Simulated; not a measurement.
# MoSi2-type PbCl2

Level of theory: DFT, PBE, scalar-relativistic, no spin polarisation; plane waves to 420 eV with PAW datasets, Γ-centred 14×14×14 mesh, 0.05 eV Gaussian smearing; PAW files: the program's generated set soft_2.

```yaml
crystal:
  lattice:
    - [-1.84502, 1.84502, 6.79972]
    - [1.84502, -1.84502, 6.79972]
    - [1.84502, 1.84502, -6.79972]
  atoms:
    - { symbol: Pb, position: [0.00000, 0.00000, 0.00000] }
    - { symbol: Cl, position: [0.37993, 0.37993, 0.00000] }
    - { symbol: Cl, position: [0.62007, 0.62007, 0.00000] }
```

This is a trial structure; measured cells of the compound in the Crystallography Open Database are in space group Pnma.

The geometry was relaxed with PBE and stays fixed; the gap of the first row includes a band path, the others are on their meshes. A negative pressure means that the level wants a smaller cell.

```tsv
level	k-mesh	gap (eV)	P (GPa)	rough cost (core-min)
PBE	14×14×14	3.08	0.0	–
r²SCAN	14×14×14, 500 eV	3.55	-1.0	1.2
```

Problem. One more run on this cell gave a gap of 2.46 eV, a pressure of 0.0 GPa. Which level was it?
A. HSE06 (6×6×6)
B. PBE with spin–orbit coupling (14×14×14)
C. PBEsol (14×14×14)
D. LDA (14×14×14)

Solution. B.

Problem. One more run on this cell gave a gap of 2.83 eV, a pressure of -3.5 GPa. Which level was it?
A. LDA (14×14×14)
B. PBEsol (14×14×14)
C. HSE06 (6×6×6)
D. PBE with spin–orbit coupling (14×14×14)

Solution. A.

The levels offered and not asked for:
```tsv
level	k-mesh	gap (eV)	P (GPa)	rough cost (core-min)
HSE06	6×6×6	4.08	-0.8	2.7
PBEsol	14×14×14	2.98	-2.0	0.3
```

**Reading the ladder.**

The pressures rise from LDA over PBEsol to PBE. The gradient terms favour an uneven density and so weaken the binding; PBEsol's are smaller than PBE's, and LDA has none.

Spin–orbit coupling narrows the gap on the mesh by 0.63 eV: it mixes and splits the levels near the band edges, and the outer parts move into the gap.

HSE06 widens the gap from 3.09 to 4.08 eV (meshes differ): its quarter of short-range exact exchange removes part of the self-interaction that holds occupied states too high in PBE.

Semilocal functionals underestimate band gaps, commonly by a third or more. The structure is layered, and this functional has no dispersion term, so the layers' spacing is poorly fixed, often too long, and so is what hangs on it.

The hybrid's mesh is coarser. The hybrid's pressure is less tightly converged. Pressures are a third of the stress tensor's trace; costs are rough, on shared cores (Arm Neoverse V2).
